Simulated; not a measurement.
**CsCl (element-swapped structure): how the settings move a relaxation**

Question: which choices in the input matter for CsCl (element-swapped structure)?

Program: an electronic-structure code. Level of theory: reference: DFT PBE, plane waves, PAW, scalar-relativistic, no spin polarisation. These are calculated values, not measurements.

1 further run of the same task is left out (it didn't finish).

## Step 1: The structure to begin with

The structure is cubic, space group Fm-3m (No. 225). Conventional cell: a = 6.496 Å, b = 6.496 Å, c = 6.496 Å, α = 90.00°, β = 90.00°, γ = 90.00°. Around Cs (site symmetry m-3m) lie 6 Cl at 3.25 Å. Cl (site symmetry m-3m) is surrounded by 6 Cs at 3.25 Å.

Coordinates:

```
Cs Cl
1.0
     0.00000    3.24799    3.24799
     3.24799    0.00000    3.24799
     3.24799    3.24799    0.00000
Cs Cl
1 1
Cartesian
  0.0000 0.0000 0.0000
  3.2480 3.2480 3.2480
```

## Step 2: Baseline

The input, input.yaml:

```yaml
crystal:
  lattice:
    - [0.0, 3.247991, 3.247991]
    - [3.247991, 0.0, 3.247991]
    - [3.247991, 3.247991, 0.0]
  atoms:
    - { symbol: Cs, position: [0.0, 0.0, 0.0] }
    - { symbol: Cl, position: [0.5, 0.5, 0.5] }
  symmetry: { tolerance: 0.0003 }
kpoints:
  mp_grid: { grid: [5, 5, 5], shift: [0, 0, 0] }
magnetization:
  spin_polarized: false
scf:
  occupations: { method: fermi_dirac }
hamiltonian:
  pseudopotentials: { kind: paw }
  xc: pbe
basis:
  ecutwfc: 420
output:
  forces: true
  stress: true
  eigenvalues: true
  write_density: true
  write_potential: true
  elf: true
  volumetric_format: npy
relax:
  max_steps: 40
  cell: {}
```

On the command line:

```sh
dft run input.yaml --threads 1 --pin off --max-ram 2560MiB --backend cpu --events-out ev --progress --plain --runs-dir out
```

Output, cut to the lines that bear on the results:

```text
Warning: RAYON_NUM_THREADS=1 ignored (pool sized by the plan → 1); use --threads N
[...]
Pseudopotentials: kind: paw
Pseudopotential: Cs, paw, valence charge 9, recommended cutoff 420 eV (normal), Cs.paw
Pseudopotential: Cl, paw, valence charge 7, recommended cutoff 420 eV (normal), Cl.paw
Functional definition: PBE
[...]
Crystal: 2 atoms, lattice volume = 68.529 Å³
Basis set: ecut = 420 eV, 1363 PW (Γ), exchange–correlation on 64×64×64 points (8 copies of the dense FFT grid, shifted against one another)
Bands: 12, of which v1, the nominal top of the filled ones, is band 8 counted from 1 (7 counted from 0)
Symmetry: 48 space group operations
Space group: Fm-3m (ITA 225), of the structure as read, at distance tolerance 1.2e-3 Å
k-points: 10 of 125
[...]
SCF iter   1: F=—  HF=-6753.935749 eV  |F-HF|=—  |Δ(HF+E_count)|=         —  Δρ=4.12e-4  dr2=8.13e-5  ethr=1.77e-3  ⟨swp⟩=6.1  Hψ=778  notcnv=0
[...]
relax step   1: F+E_penalty+E_count = -6753.93578448 eV  Δ(F+E_penalty+E_count) = +0.000e0 eV  max|allowed force component| = 2.432e-29 eV/Å  Δτ_max = 0.0000 Å  P = +6.085 GPa  Ω = 68.529 Å³  (8 SCF iters, dr2 threshold 1.00e-7 eV, accepted)
[...]
relax step   5: F+E_penalty+E_count = -6754.22805879 eV  Δ(F+E_penalty+E_count) = -2.213e-4 eV  max|allowed force component| = 6.738e-30 eV/Å  Δτ_max = 0.0000 Å  P = +0.008 GPa  Ω = 88.346 Å³  energy of the carried Pulay correction = -7.250e-5 eV  (5 SCF iters, dr2 threshold 2.66e-8 eV, accepted)
[...]
relax step   6: F+E_penalty+E_count = -6754.22921770 eV  Δ(F+E_penalty+E_count) = -1.159e-3 eV  max|allowed force component| = 3.632e-30 eV/Å  Δτ_max = 0.0000 Å  P = +0.037 GPa  Ω = 88.346 Å³  stress off target by 3.67e-2 GPa  SCF on the basis re-selected at this cell (its energy is not [...]
SCF converged after 5 iterations
Free energy (F): -6754.229218 eV
[...]
E sigma→0 (E₀):  -6754.229218 eV
Fermi energy:    3.619870 eV
[...]
--- Forces (eV/Å), atoms counted from 1 ---
  atom   1  Cs    -0.00000000     0.00000000     0.00000000
  atom   2  Cl     0.00000000     0.00000000     0.00000000
[...]
--- Stress (GPa, compression-positive) ---
        0.036674      -0.000000      -0.000000
       -0.000000       0.036674      -0.000000
       -0.000000      -0.000000       0.036674
  P = ⅓ Tr σ = 0.0367 GPa (0.367 kbar)
--- Band table (eV; the first three rows and the last of 10) ---
  k-point 0: bands = ["-18.0207", "-10.8910", "-4.7451", "-4.7451", "-4.7451", "0.9555", "0.9555", "0.9555", "5.8150", "7.9814", "7.9814", "7.9814"]
[...]
--- Relaxed structure (5 steps of the walk, 5 accepted, 1 SCFs on fresh bases) ---
  F+E_penalty+E_count = -6754.22921770 eV   max|allowed force component| = 3.632e-30 eV/Å   (the final SCF, on the basis selected at the relaxed cell)
  cell:  # Å, volume = 88.3459 Å³
    - [6.274504236680585e-35, 3.5349672158494423, 3.5349672158494423]
    - [3.5349672158494423, 1.0509223175298814e-34, 3.5349672158494423]
    - [3.5349672158494423, 3.5349672158494423, 1.1104811002054781e-33]
  atoms:
    - { symbol: Cs, position: [-4.150722588428155e-34, 4.546029501611754e-34, 2.964801848877213e-34] }
    - { symbol: Cl, position: [0.5, 0.5, 0.5] }
```

Wall time 7.5 s (1 thread of Intel Xeon Platinum 8259CL at 2.50GHz (Skylake/Cascade Lake), shared host); peak memory 0.46 GiB.

## Step 3: Changed: preconditioner local_kerker

input.yaml: that of step 2 with these lines changed.

```diff
@@ -15,2 +15,3 @@
   occupations: { method: fermi_dirac }
+  mixing: { preconditioner: local_kerker }
 hamiltonian:
@@ -24,6 +25,2 @@
   eigenvalues: true
-  write_density: true
-  write_potential: true
-  elf: true
-  volumetric_format: npy
 relax:
```

On the command line:

```sh
dft run input.yaml --threads 1 --pin off --max-ram 2560MiB --backend cpu --events-out ev --progress --plain --runs-dir out
```

Output, cut to the lines that bear on the results:

```text
Warning: RAYON_NUM_THREADS=1 ignored (pool sized by the plan → 1); use --threads N
[...]
[... 4 set-up lines as earlier in the session ...]
[...]
Crystal: 2 atoms, lattice volume = 68.529 Å³
Basis set: ecut = 420 eV, 1363 PW (Γ), exchange–correlation on 64×64×64 points (8 copies of the dense FFT grid, shifted against one another)
Bands: 12, of which v1, the nominal top of the filled ones, is band 8 counted from 1 (7 counted from 0)
[... 2 set-up lines as earlier in the session ...]
k-points: 10 of 125
[...]
SCF iter   1: F=—  HF=-6753.935749 eV  |F-HF|=—  |Δ(HF+E_count)|=         —  Δρ=4.12e-4  dr2=8.13e-5  ethr=1.77e-3  ⟨swp⟩=6.1  Hψ=778  notcnv=0
[...]
--- Stress (GPa, compression-positive) ---
        0.036578      -0.000000      -0.000000
       -0.000000       0.036578      -0.000000
       -0.000000      -0.000000       0.036578
  P = ⅓ Tr σ = 0.0366 GPa (0.366 kbar)
--- Band table (eV; the first three rows and the last of 10) ---
  k-point 0: bands = ["-18.0207", "-10.8910", "-4.7452", "-4.7452", "-4.7452", "0.9555", "0.9555", "0.9555", "5.8149", "7.9813", "7.9813", "7.9813"]
[...]
--- Relaxed structure (5 steps of the walk, 5 accepted, 1 SCFs on fresh bases) ---
  F+E_penalty+E_count = -6754.22921785 eV   max|allowed force component| = 2.846e-29 eV/Å   (the final SCF, on the basis selected at the relaxed cell)
  cell:  # Å, volume = 88.3465 Å³
    - [-9.42643826085684e-34, 3.534976283730782, 3.534976283730782]
    - [3.534976283730782, -1.9585871221137997e-34, 3.534976283730782]
    - [3.534976283730782, 3.534976283730782, -2.2133557237585806e-34]
  atoms:
    - { symbol: Cs, position: [-3.16245530546881e-34, 2.1741880225097054e-34, 2.9648018488769077e-34] }
    - { symbol: Cl, position: [0.49999999999999994, 0.49999999999999994, 0.49999999999999994] }
```

It took 6.7 s on 1 thread of Intel Xeon Platinum 8259CL at 2.50GHz (Skylake/Cascade Lake), shared host; peak memory 0.47 GiB.

Same state: the changed mixing leaves the energy within 0.5 meV/atom.

## Step 4: Changed: n_extra_bands 2

input.yaml: that of step 2 with these lines changed.

```diff
@@ -15,2 +15,3 @@
   occupations: { method: fermi_dirac }
+  n_extra_bands: 2
 hamiltonian:
@@ -24,6 +25,2 @@
   eigenvalues: true
-  write_density: true
-  write_potential: true
-  elf: true
-  volumetric_format: npy
 relax:
```

On the command line:

```sh
dft run input.yaml --threads 1 --pin off --max-ram 2560MiB --backend cpu --events-out ev --progress --plain --runs-dir out
```

Output, cut to the lines that bear on the results:

```text
Warning: RAYON_NUM_THREADS=1 ignored (pool sized by the plan → 1); use --threads N
scf.n_extra_bands = 2 over 8 filled bands (N_el = 16.0): the run solves 10 bands
[...]
[... 4 set-up lines as earlier in the session ...]
[...]
Crystal: 2 atoms, lattice volume = 68.529 Å³
Basis set: ecut = 420 eV, 1363 PW (Γ), exchange–correlation on 64×64×64 points (8 copies of the dense FFT grid, shifted against one another)
Bands: 10, of which v1, the nominal top of the filled ones, is band 8 counted from 1 (7 counted from 0)
[... 2 set-up lines as earlier in the session ...]
k-points: 10 of 125
[...]
  atom   2  Cl     0.00000000    -0.00000000     0.00000000
[...]
--- Stress (GPa, compression-positive) ---
        0.036669      -0.000000      -0.000000
       -0.000000       0.036669      -0.000000
       -0.000000      -0.000000       0.036669
  P = ⅓ Tr σ = 0.0367 GPa (0.367 kbar)
--- Band table (eV; the first three rows and the last of 10) ---
  k-point 0: bands = ["-18.0207", "-10.8910", "-4.7451", "-4.7451", "-4.7451", "0.9555", "0.9555", "0.9555", "5.8150", "7.9814"]
[...]
--- Relaxed structure (5 steps of the walk, 5 accepted, 1 SCFs on fresh bases) ---
  F+E_penalty+E_count = -6754.22921771 eV   max|allowed force component| = 6.229e-30 eV/Å   (the final SCF, on the basis selected at the relaxed cell)
  cell:  # Å, volume = 88.3459 Å³
    - [-1.185627629151453e-33, 3.5349677761992426, 3.5349677761992426]
    - [3.5349677761992426, 1.146458707401508e-34, 3.5349677761992426]
    - [3.5349677761992426, 3.5349677761992426, -1.682426402358773e-33]
  atoms:
    - { symbol: Cs, position: [-3.5577622186525153e-34, 5.534296784570497e-34, 7.906138263670885e-35] }
    - { symbol: Cl, position: [0.5, 0.5, 0.5] }
```

It took 7.1 s on 1 thread of Intel Xeon Platinum 8259CL at 2.50GHz (Skylake/Cascade Lake), shared host; peak memory 0.44 GiB.

With the changed band count the energy agrees within 0.5 meV/atom.

## Step 5: Variant: starting moments, spin_polarized true, eigensolver.kind davidson, ecutwfc 33.1 Ry, basis.precision f64

The input, input.yaml:

```yaml
crystal:
  lattice:
    - [0.0, 3.247991, 3.247991]
    - [3.247991, 0.0, 3.247991]
    - [3.247991, 3.247991, 0.0]
  atoms:
    - { symbol: Cs, position: [0.0, 0.0, 0.0], spin: 4.0 }
    - { symbol: Cl, position: [0.5, 0.5, 0.5], spin: -4.0 }
  symmetry: { tolerance: 0.0003 }
kpoints:
  mp_grid: { grid: [5, 5, 5], shift: [0, 0, 0] }
magnetization:
  spin_polarized: true
scf:
  occupations: { method: fermi_dirac }
  eigensolver: { kind: davidson }
hamiltonian:
  pseudopotentials: { kind: paw }
  xc: pbe
basis:
  ecutwfc: "33.1 Ry"
  precision: f64
output:
  forces: true
  stress: true
  eigenvalues: true
relax:
  max_steps: 40
  cell: {}
```

On the command line:

```sh
dft run input.yaml --threads 1 --pin off --max-ram 2560MiB --backend cpu --events-out ev --progress --plain --runs-dir out
```

Output, cut to the lines that bear on the results:

```text
Warning: RAYON_NUM_THREADS=1 ignored (pool sized by the plan → 1); use --threads N
[...]
[... 4 set-up lines as earlier in the session ...]
[...]
Crystal: 2 atoms, lattice volume = 68.529 Å³
Basis set: ecut = 450.3484423711014 eV, 1459 PW (Γ), exchange–correlation on 64×64×64 points (8 copies of the dense FFT grid, shifted against one another)
Bands: 16, of which v1, the nominal top of the filled ones, is band 8 counted from 1 (7 counted from 0)
[... 2 set-up lines as earlier in the session ...]
Magnetic group: BNS 225.116 (UNI 1618), of the structure as read, at distance tolerance 1.2e-3 Å
k-points: 10 of 125
[...]
Starting moments: Σ|m| = 8 μB on 2 of 2 sites
Starting magnetic order: compensated ferrimagnet; no operation exchanges its spin sublattices
[...]
WARN: the starting moments were not kept: the SCF closed with an absolute magnetisation of 1.4e-6 μB, where they sum to 8 μB in size (2 sites). That is at most 0.1 of that sum. Measured as dr2_m measures the in/out step, that magnetisation stands 2.3e-13 eV from none, at or under the [...]
--- Forces (eV/Å), atoms counted from 1 ---
  atom   1  Cs    -0.00000000    -0.00000000     0.00000000
  atom   2  Cl     0.00000000    -0.00000000     0.00000000
[...]
--- Stress (GPa, compression-positive) ---
        0.013424      -0.000000       0.000000
       -0.000000       0.013424      -0.000000
       -0.000000      -0.000000       0.013424
  P = ⅓ Tr σ = 0.0134 GPa (0.134 kbar)
--- Band table (eV; the first three rows and the last of 20) ---
  k-point 0 ↑: bands = ["-18.0369", "-10.9016", "-4.7616", "-4.7616", "-4.7616", "0.9439", "0.9439", "0.9439", "5.7976", "7.9679", "7.9679", "7.9679", "8.8525", "8.8525", "11.4118", "15.8334"]
[...]
--- Relaxed structure (5 steps of the walk, 5 accepted, 1 SCFs on fresh bases) ---
  F+E_penalty+E_count = -6754.22927474 eV   max|allowed force component| = 3.172e-30 eV/Å   (the final SCF, on the basis selected at the relaxed cell)
  cell:  # Å, volume = 88.5122 Å³
    - [1.0095205840752311e-33, 3.5371842035825996, 3.5371842035825996]
    - [3.5371842035825996, 1.10664528195722e-33, 3.5371842035825996]
    - [3.5371842035825996, 3.5371842035825996, 1.2260155816205167e-34]
  atoms:
    - { symbol: Cs, position: [-2.075361294214285e-34, 5.83077696945856e-34, 4.941336414798823e-35] }
    - { symbol: Cl, position: [0.5, 0.5, 0.5] }
```

It took 19 s on 1 thread of Intel Xeon Platinum 8259CL at 2.50GHz (Skylake/Cascade Lake), shared host; peak memory 0.45 GiB.

Changing the spin polarisation, solver, cutoff and arithmetic precision moves the energy by 0.0 meV/atom, and the final volume goes from 88.35 to 88.51 Å³.

## Step 6: Comparison

```tsv
run	ending	energy change	pressure (GPa)	gap (eV)	force (eV/Å)	cycles	time
reference	converged	0	0.0	4.85	0.00	34	7.5 s
1: preconditioner local_kerker	converged	0.0 meV/atom	0.0	4.85	0.00	32	6.7 s
2: n_extra_bands 2	converged	0.0 meV/atom	0.0	4.85	0.00	33	7.1 s
3: starting moments, spin_polarized true, eigensolver.kind davidson, ecutwfc 33.1 Ry, basis.precision f64	converged	0.0 meV/atom	0.0	4.85	0.00	49	19 s
```

Times don't compare one to one where runs were asked for different outputs or read a saved state (see the inputs); cycles may leave out searches for a lower state.

What this shows: Of the converged runs whose energies compare with the reference's, none moves it noticeably. Of the variants the dearest is «starting moments, spin_polarized true, eigensolver.kind davidson, ecutwfc 33.1 Ry, basis.precision f64» (19 s), the cheapest «preconditioner local_kerker» (6.7 s), on a shared host. The gap of the reference lacks spin-orbit coupling, though the cell holds Cs.

The gaps are Kohn-Sham values of a semilocal functional, not quasiparticle or optical gaps. Such gaps usually fall short of the measured ones.
